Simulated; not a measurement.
## Sn2Pb3S5 (R-3m) at 3 levels of theory

One geometry, relaxed with PBE; plane waves with PAW potentials, scalar-relativistic. No spin polarisation. Gaps are the least over mesh and band path; pressure is positive in compression.

```yaml
crystal:
  lattice:
    - [2.10250, 1.21388, 17.17588]
    - [-2.10250, 1.21388, 17.17588]
    - [0.00000, -2.42776, 17.17588]
  atoms:
    - { symbol: Sn, position: [0.89966, 0.89966, 0.89966] }
    - { symbol: Sn, position: [0.10034, 0.10034, 0.10034] }
    - { symbol: Pb, position: [0.70069, 0.70069, 0.70069] }
    - { symbol: Pb, position: [0.29931, 0.29931, 0.29931] }
    - { symbol: Pb, position: [0.50000, 0.50000, 0.50000] }
    - { symbol: S, position: [0.40162, 0.40162, 0.40162] }
    - { symbol: S, position: [0.00000, 0.00000, 0.00000] }
    - { symbol: S, position: [0.59838, 0.59838, 0.59838] }
    - { symbol: S, position: [0.20090, 0.20090, 0.20090] }
    - { symbol: S, position: [0.79910, 0.79910, 0.79910] }
```

```
 level  cutoff (eV)    k mesh  gap (eV)  pressure (GPa)
   PBE          420  12×12×12      0.08             0.0
r2SCAN          500  12×12×12      0.27            -1.0
PBEsol          420  12×12×12         0            -2.9
```

Spin-orbit coupling matters for the bands of heavy elements and is left out. The smearing is narrow for a metal on this mesh.

The structure comes from a generated guess; another structure or a mixture of phases may lie lower.

Wall-clock times with 10 atoms in the input, where recorded: PBE single point, 2.4 min; PBEsol single point, 2.4 min; PBE cell relaxation, 3.5 min; r2SCAN single point, 3.6 min. They ran on 4 threads of Intel Xeon Platinum 8488C (Sapphire Rapids). Each time covers all that its run computed. The hosts were shared, so the times are rough. The program was a development build.
